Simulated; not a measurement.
CdS as a honeycomb monolayer was relaxed with 5 functionals, cell and atoms free, the symmetry of the start kept (meshes: PBE 12×12×1, r2SCAN 6×6×1, PBEsol 6×6×1, LDA 6×6×1, HSE06 6×6×1). The structure was generated, not taken from experiment, and needn't be the ground state; spin polarisation is off.

The PBE result:
```xyz
2
Lattice="4.2493 0.0000 0.0000 -2.1246 3.6800 0.0000 0.0000 0.0000 24.6000" Properties=species:S:1:pos:R:3 pbc="T T F"
Cd    0.0000    2.4533    8.1985
S     2.1246    1.2267    8.2015
```
Periodic in the plane only; c spans the vacuum.

In-plane lattice: a = 4.249 Å, b = 4.249 Å, γ = 120.0°; thickness between the outer nuclei 0.00 Å. Cd is surrounded by 3 S at 2.45 Å; S is surrounded by 3 Cd at 2.45 Å.

Q: How does the cell change with PBEsol?

A: a = 4.186 Å; the area differs by -3.0 % from PBE's. Cd has 3 S at 2.42 Å; S has 3 Cd at 2.42 Å.

Q: What lattice does r2SCAN give?

A: a = 4.223 Å; the area differs by -1.2 % from PBE's. Cd has 3 S at 2.44 Å; S has 3 Cd at 2.44 Å.

Q: Held at the r2SCAN cell, what mean stress do LDA and PBE find, and does its sign point to their own minimum?

A: Yes. LDA -1.54 N/m, and its relaxed area is -3.8 % from r2SCAN's; PBE +0.48 N/m, and its relaxed area is +1.3 % from r2SCAN's. Compression counts positive, so a positive stress asks for a larger cell.

Timing: 7 timed runs behind this (inputs of 2 atoms) took 5.1 to 84 s of wall time each (median 25 s), on 2 threads of AMD EPYC 7R13 (Zen 3), plus one NVIDIA H100 GPU for 5 of the runs. Among them: LDA single point, 5.1 s on 2 threads; HSE06 relaxation, 84 s on one NVIDIA H100 GPU, with 2 threads. This isn't a like-for-like benchmark. The hosts were shared, and the program was a development build.
